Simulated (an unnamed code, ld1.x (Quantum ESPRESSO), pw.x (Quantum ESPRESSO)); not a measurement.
What a changed setting does to a pw.x run (fcc Cl)

Potential: norm-conserving RRKJ (Kleinman–Bylander form), ld1.x (Quantum ESPRESSO) 7.5, LDA (PW92); core [Ne], reference 3s2 3p5; waves: 3s (bound): rc 1.35 bohr; 3p (bound): rc 1.82 bohr; 3d channel at 0.05 Ry: rc 1.55 bohr; local part: all-electron potential smoothed inside 1.50 bohr (lloc = -1); core correction: none; rho0 0.005.

The reference run (k-mesh 14³, cutoffs 110/440 Ry, Fermi–Dirac 0.01 Ry, mixing_beta 0.4, conv_thr 1e-9, no spin) gives -0.17 GPa at 18.303 Å³/atom, where all-electron LAPW gives -0.04 GPa. This run, with its own iteration cap, changes tot_charge to 3, a wrong or extreme entry chosen on purpose.

```
&control
  calculation='scf', prefix='x', pseudo_dir='./', outdir='./tmp', tstress=.true., disk_io='none'
/
&system
  ibrav=0, nat=1, ntyp=1, ecutwfc=110, ecutrho=440, nbnd=11,
  occupations='smearing', smearing='fd', degauss=0.01, tot_charge=3
/
&electrons
  conv_thr=1e-09, mixing_beta=0.4, electron_maxstep=70
/
ATOMIC_SPECIES
Cl 1.0 Cl.UPF
CELL_PARAMETERS angstrom
  0.00000000 2.09169052 2.09169052
  2.09169052 0.00000000 2.09169052
  2.09169052 2.09169052 0.00000000
ATOMIC_POSITIONS crystal
Cl 0.0000 0.0000 0.0000
K_POINTS automatic
14 14 14 0 0 0
```

```bash
pw.x < Cl.scf.in > Cl.scf.out
```

**Question.** How does the run end?

**Answer.** It converges in 6 iterations; the free energy moves by -9.29 eV/atom and the pressure by -392.31 GPa. The cell is charged against a uniform background, so energy and pressure depend on the zero of the potential and are not those of the crystal.

```
Message from routine setup:
     using ibrav=0 with symmetry is DISCOURAGED, use correct ibrav instead
     lattice parameter (alat)  =       5.5900  a.u.
     unit-cell volume          =     123.5148 (a.u.)^3
     number of electrons       =         4.00
     number of Kohn-Sham states=           11
     kinetic-energy cutoff     =     110.0000  Ry
     charge density cutoff     =     440.0000  Ry
     scf convergence threshold =      1.0E-09
     Exchange-correlation= PW
     number of k points=   104  Fermi-Dirac smearing, width (Ry)=  0.0100
     iteration #  1     ecut=   110.00 Ry     beta= 0.40
     total energy              =     -30.61387301 Ry
     estimated scf accuracy    <       0.06758743 Ry
     iteration #  2     ecut=   110.00 Ry     beta= 0.40
     total energy              =     -30.60587870 Ry
     estimated scf accuracy    <       0.01710607 Ry
     iteration #  3     ecut=   110.00 Ry     beta= 0.40
     total energy              =     -30.60757144 Ry
     estimated scf accuracy    <       0.00000624 Ry
     iteration #  4     ecut=   110.00 Ry     beta= 0.40
     total energy              =     -30.60758401 Ry
     estimated scf accuracy    <       0.00000141 Ry
     iteration #  5     ecut=   110.00 Ry     beta= 0.40
     total energy              =     -30.60758403 Ry
     estimated scf accuracy    <       0.00000009 Ry
     iteration #  6     ecut=   110.00 Ry     beta= 0.40
     the Fermi energy is     0.9963 ev
!    total energy              =     -30.60758404 Ry
     estimated scf accuracy    <          1.7E-10 Ry
     smearing contrib. (-TS)   =      -0.00408661 Ry
     The total energy is F=E-TS. E is the sum of the following terms:
     one-electron contribution =      -0.65576276 Ry
     hartree contribution      =       1.38212455 Ry
     xc contribution           =      -2.91169205 Ry
     ewald contribution        =     -28.41816717 Ry
     convergence has been achieved in   6 iterations
          total   stress  (Ry/bohr**3)                   (kbar)     P=    -3924.84
     Message from routine punch:
     Nothing written, as per user request (disk_io='none')
```

The run took about 24 s on one core of a shared host (Neoverse-V2, 96 threads, 742 GiB, load 39).
